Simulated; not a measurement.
The calculation used DFT PBE, scalar-relativistic, plane waves, PAW. All cells share a 420 eV cutoff and Γ-centred k meshes spaced about 0.3 Å⁻¹ or finer (0.25 for metals, 2π included). No spin polarisation.

All energies are static (0 K, no zero-point motion).

Compare these two cells of Ir4W, each relaxed at this level.

A.

```xyz
5
Lattice="4.3114 0.0000 0.0000 -2.1557 3.7338 0.0000 0.0000 0.0000 5.3325" Properties=species:S:1:pos:R:3 pbc="T T T"
Ir    0.0000    2.4892    3.9352
Ir    0.0000    2.4892    1.3973
Ir    2.1557    1.2446    1.3973
Ir    2.1557    1.2446    3.9352
W     0.0000    0.0000    0.0000
```

B.

```xyz
10
Lattice="3.8192 0.0000 0.0000 0.0000 3.8192 0.0000 0.0000 0.0000 12.0171" Properties=species:S:1:pos:R:3 pbc="T T T"
Ir    1.9096    1.9096    2.5008
Ir    0.0000    0.0000    2.5008
Ir    0.0000    0.0000    9.5163
Ir    1.9096    1.9096    9.5163
Ir    1.9096    1.9096    6.0085
Ir    0.0000    0.0000    6.0085
Ir    1.9096    1.9096    0.0000
Ir    0.0000    0.0000    0.0000
W     1.9096    0.0000    7.7723
W     0.0000    1.9096    4.2448
```

**Question.** Which would you expect to be lower, and how large is the difference?

**Answer.** A is lower, by 31 meV/atom. A has space group P6/mmm (No. 191), 17.2 Å³/atom and no gap on its mesh; B has space group P4/nmm (No. 129), 17.5 Å³/atom and no gap. Counting all near atoms (those within 1.25 times the shortest distance at each site; a plus sign parts nearer from farther groups; a slash parts the counts of unlike sites), A has Ir 4+4, W 12 and B has Ir 6/7/8, W 8. Even the lower one lies +0.52 eV/atom against the reference forms of the elements (uncorrected), so neither is stable at this level. In A, Ir is surrounded by 4 Ir at 2.49–2.54 Å, 1 Ir at 2.79 Å and 3 W at 2.85 Å; around W lie 12 Ir at 2.85 Å. In B, around Ir on a site of symmetry 2mm lie 1 Ir at 2.50 Å, 2 W at 2.59 Å and 4 Ir at 2.70 Å; Ir on a site of symmetry -4m2 is surrounded by 4 W at 2.60 Å and 4 Ir at 2.70 Å; around W lie 8 Ir at 2.59–2.60 Å; 1 more site not described. Both come from trial cells of a structure search, whose lowest cell (P4/mmm, 17.5 Å³/atom) lies 59 meV/atom below the lower of the two.

Spin–orbit coupling, which can matter for Ir and W, is left out. Trial moments fell under 0.15 μB along the way in P6/mmm and P4/nmm; another start might hold them. Cells relaxed within their symmetry can be saddle points. Some structure types and database cells were kept out of the candidates from the start, so a known form may be missing.

Wall time of the runs with 5 to 10 atoms in the input, where recorded: PBE single point (2 runs), 14 to 47 s each; PBE cell relaxation (3 runs), 61 s to 3 min each. They ran on one thread of Intel Xeon Platinum 8375C (Ice Lake). Launch command: `dft run input.yaml --threads 1 --pin off --max-ram 2560MiB --backend cpu --events-out ev --progress --plain --runs-dir out`. The times give a sense of scale, and aren't a controlled comparison. The hosts were shared, and the program was a development build.
